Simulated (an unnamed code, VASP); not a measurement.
Two plane-wave programs on SrTe

File INCAR:

```
SYSTEM = SrTe
  ALGO = Normal
  EDIFF = 1E-6
  ENCUT = 520
  GGA = PE
  ISIF = 2
  ISMEAR = 0
  LASPH = .TRUE.
  LCHARG = .FALSE.
  LREAL = .FALSE.
  LWAVE = .FALSE.
  NBANDS = 24
  NELM = 100
  PREC = Accurate
  SIGMA = 0.01
```

Contents of KPOINTS:

```
k-points
0
G
  6 6 4
  0 0 0
```

File POSCAR:

```
SrTe
1.0
    5.6771238615      0.0000000000      0.0000000000
   -2.8385619308      4.9165334845      0.0000000000
    0.0000000000      0.0000000000      6.6418215129
Sr Te
2 2
Direct
    0.3333333333      0.6666666667     -0.0625034512
    0.6666666667      0.3333333333      0.4374965488
    0.3333333333      0.6666666667      0.4375034512
    0.6666666667      0.3333333333      0.9375034512
```

Input for the unnamed code:

```yaml
crystal:
  lattice:
    - [5.6771238615, 0.0, 0.0]
    - [-2.8385619308, 4.9165334845, 0.0]
    - [0.0, 0.0, 6.6418215129]
  atoms:
    - { symbol: Sr, position: [0.3333333333, 0.6666666667, -0.0625034512] }
    - { symbol: Sr, position: [0.6666666667, 0.3333333333, 0.4374965488] }
    - { symbol: Te, position: [0.3333333333, 0.6666666667, 0.4375034512] }
    - { symbol: Te, position: [0.6666666667, 0.3333333333, 0.9375034512] }
kpoints:
  mp_grid: { grid: [6, 6, 4] }
hamiltonian:
  xc: pbe
scf:
  occupations: { method: fixed }
  n_extra_bands: 5
output:
  forces: true
  stress: true
  eigenvalues: true
```

The cell was built by a generator and needn't be a form met in nature.

Alike in both runs: task single point; functional PBE; k mesh 6 × 6 × 4; no spin polarisation.

```csv
,VASP,unnamed code
version,VASP 6.6.1,unnamed code
potentials or method,"VASP PAW PBE potentials, release 64 (Sr_sv, Te)","plane waves, PAW"
plane-wave cutoff (eV),520,420
occupations,"gaussian, width 0.01 eV",fixed
valence electrons in the cell,32,52
```

|  | VASP | unnamed code | unnamed code less VASP |
| --- | --- | --- | --- |
| gap on the k mesh at the Fermi level (eV) | 2.13 | 2.15 | +0.023 |
| pressure (GPa) | 0.3 | 0.2 | -0.07 |

The two sets of potentials don't hold the same shells in valence. The unnamed code warned: «structure_snapped_to_symmetry».

Caveats: spin-orbit coupling is left out, which moves the levels of the heavy elements. A hybrid or GW would open this gap; PBE tends to underestimate it. A k mesh can miss the band edges.

Run times:

- unnamed code: 3.6 s of wall time on 4 threads of an Arm Neoverse N1, started by `dft run input.yaml --threads 4 --pin off --max-ram 3686MiB --backend cpu --events-out ev --progress --plain --runs-dir out`.

Each time is that of a single run on a host shared with other jobs, which can slow it. A time includes anything else that the run computed. The unnamed code was a development build. These times show the scale of the cost.
